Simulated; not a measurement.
Input

```yaml
crystal:
  lattice:
    - [0.0, 3.0338867067, 3.0338867067]
    - [3.0338867067, 0.0, 3.0338867067]
    - [3.0338867067, 3.0338867067, 0.0]
  atoms:
    - { symbol: As, position: [0.125, 0.125, 0.125] }
    - { symbol: As, position: [0.875, 0.875, 0.875] }
hamiltonian:
  xc: r2scan
  pseudopotentials:
    kind: paw
    paw:
      As: "pseudopotentials/As.paw"
basis:
  ecutwfc: 500
  fft_grid_basis: typed
kpoints:
  mp_grid: { grid: [5, 5, 5], shift: [0, 0, 0] }
magnetization:
  spin_polarized: false
scf:
  occupations: { method: fermi_dirac, width: 0.1 }
output:
  write_density: true
  write_potential: true
  elf: true
  volumetric_format: npy
```

Output

```
Engine: dft, aarch64-unknown-linux-gnu
Pseudopotentials: kind: paw
Pseudopotential: As, paw, valence charge 15, recommended cutoff 500 eV (meta_gga) 
Functional definition: r2SCAN
  parameter k0 = 0.174
  parameter k1 = 0.065
  parameter a1 = 4.9479
  exchange = r2scan_x(k0 = k0, k1 = k1, a1 = a1)
  correlation = r2scan_c
Crystal: 2 atoms, lattice volume = 55.851 Å³
Basis set: ecut = 500 eV, 1411 PW (Γ), exchange–correlation on 128×128×128 points (64 copies of the dense FFT grid, shifted against one another)
Bands: 19, of which v1, the nominal top of the filled ones, is band 15 counted from 1 (14 counted from 0)
Symmetry: 48 space group operations
Space group: Fd-3m (ITA 227), of the structure as read, at distance tolerance 3.8e-5 Å
k-points: 10 of 125
Non-local potential: As, projectors of the file, l = 0: 2, l = 1: 2, l = 2: 3, l = 3: 1
PAW form: soft (Blöchl's): semilocal exchange-correlation on the pseudo side does not see the compensation charge
PAW frozen core: As, regenerated for the run's functional (the file was generated under x = pbe(κ = 0.804, μ = 0.2195149727645171), c = pbe(β = 0.06672455060314922))
PAW one-centre angular grid: As, 590 points (default); XC on 160 Gauss nodes
Initial density: superposition of atomic densities (neutral atoms: chi_scale 0, normalization atom), corrected by the library's trained network
Initial wavefunctions: pseudopotential atomic-orbital guess
Functional: x = r2scan, c = r2scan; τ floored in thin density (d = 2e-4 eV/Å³)
SCF iter   1: F=—  HF=-9728.370411 eV  |F-HF|=—  |Δ(HF+E_count)|=         —  Δρ=1.96e-3  dr2=1.24e-3  dr2_τ=6.78e-4  ethr=1.77e-3  ⟨swp⟩=5.4  Hψ=878  notcnv=0
SCF iter   2: F=—  HF=-9728.373138 eV  |F-HF|=—  |Δ(HF+E_count)|=   2.73e-3  Δρ=1.30e-3  dr2=8.65e-4  dr2_τ=1.73e-5  ethr=4.14e-6  ⟨swp⟩=2.0  Hψ=460  notcnv=0
SCF iter   3: F=—  HF=-9728.369616 eV  |F-HF|=—  |Δ(HF+E_count)|=   3.52e-3  Δρ=2.13e-4  dr2=1.38e-5  dr2_τ=4.38e-7  ethr=2.88e-6  ⟨swp⟩=2.0  Hψ=347  notcnv=0
SCF iter   4: F=—  HF=-9728.369629 eV  |F-HF|=—  |Δ(HF+E_count)|=   1.24e-5  Δρ=1.50e-5  dr2=8.50e-8  dr2_τ=4.38e-9  ethr=4.61e-8  ⟨swp⟩=3.0  Hψ=365  notcnv=0
iter 5 did not close the SCF: its close was put off for the readings that it lacked (scf_convergence_deferred on its scf_iter line)
SCF iter   5: F=-9728.369629 eV  HF=-9728.369629 eV  |F-HF|=2.67e-9  |Δ(HF+E_count)|=   2.94e-7  Δρ=2.60e-6  dr2=3.00e-9  dr2_τ=1.07e-10  ethr=2.83e-10  ⟨swp⟩=2.0  Hψ=350  notcnv=0
SCF iter   6: F=-9728.369629 eV  HF=-9728.369629 eV  |F-HF|=2.53e-10  |Δ(HF+E_count)|=   4.61e-9  Δρ=4.39e-7  dr2=6.62e-11  dr2_τ=3.43e-12  ethr=1.00e-11  ⟨swp⟩=1.0  Hψ=577  notcnv=0
SCF 1 converged in 6 iterations: F = -9728.369629 eV  dr2 = 6.62e-11
SCF converged after 6 iterations
Free energy (F): -9728.369629 eV
Harris-Foulkes:  -9728.369629 eV  (|F-HF|=2.53e-10)
Internal energy: -9728.338047 eV  (E = F + TS)
E sigma→0 (E₀):  -9728.353838 eV
Entropy (-TS):   -0.031582 eV (-15.791 meV/atom)
Fermi energy:    7.415356 eV
--- Per-component energies (eV) ---
  E_band       = -588.936746
  E_kinetic    = 202.480803
  E_local      = -4004.730564  (includes V_loc(G=0)·N_el)
  E_nonlocal   = -1341.268313
  E_hartree    = 2134.206607
  E_xc         = -146.898544
  E_vxc        = -167.374261  (∫ρ·V_xc dr)
  E_paw        = -3692.903435  (= ΣΔE_a)
  E_vpaw       = 444.279960  (= ΣTr[D̂ρ^β])
  E_aug_tail   = -0.000012  (compensation charges beyond the density's cutoff)
  E_vtau       = 9.262298  (kinetic-family band-sum trace: ∫τ·v_τ [+ j·A + Jᵃ·Aᵃ] dr)
  E_ewald      = -2876.309774
  E_core_change = -2.914816  (= ΣΔE_core)
  E_smearing   = -0.031582  (= −TS)
  E_closure    = 0.000000  (closes the sum)
  Σ components = -9728.369629   (vs F -9728.369629, Δ=0.00e0)
--- Band table (eV; the first three rows and the last of 10) ---
  k-point 0: bands = ["-29.8501", "-29.8501", "-29.8501", "-29.8340", "-29.8340", "-29.7794", "-29.7794", "-29.7761", "-29.7761", "-29.7761", "-7.4270", "1.0679", "4.7416", "4.7416", "4.7416", "7.6886", "7.6886", "7.6886", "12.3989"]
  k-point 1: bands = ["-29.8535", "-29.8535", "-29.8478", "-29.8291", "-29.8291", "-29.7857", "-29.7857", "-29.7784", "-29.7709", "-29.7709", "-7.0624", "-0.4302", "4.3025", "4.3025", "4.7975", "8.3392", "8.3392", "8.7874", "13.7540"]
  k-point 2: bands = ["-29.8567", "-29.8567", "-29.8438", "-29.8236", "-29.8236", "-29.7906", "-29.7906", "-29.7825", "-29.7677", "-29.7677", "-6.1959", "-2.4762", "3.8152", "3.8152", "4.4007", "8.9595", "8.9595", "11.5076", "14.2393"]
  k-point 9: bands = ["-29.8629", "-29.8612", "-29.8294", "-29.8149", "-29.8109", "-29.8075", "-29.7993", "-29.7925", "-29.7628", "-29.7614", "-5.2779", "-3.5857", "2.0876", "2.7253", "7.4243", "8.2010", "10.0960", "11.1426", "14.0479"]
```

Launched by

```sh
dft run input.yaml --threads 4 --pin off --max-ram 8192MiB --backend cpu --events-out ev --progress --plain --runs-dir out
```

On 4 threads of Arm Neoverse V1 (shared host) this took about 0.85 s of wall time and 2.6 s of CPU time, with 0.39 GiB at the peak.
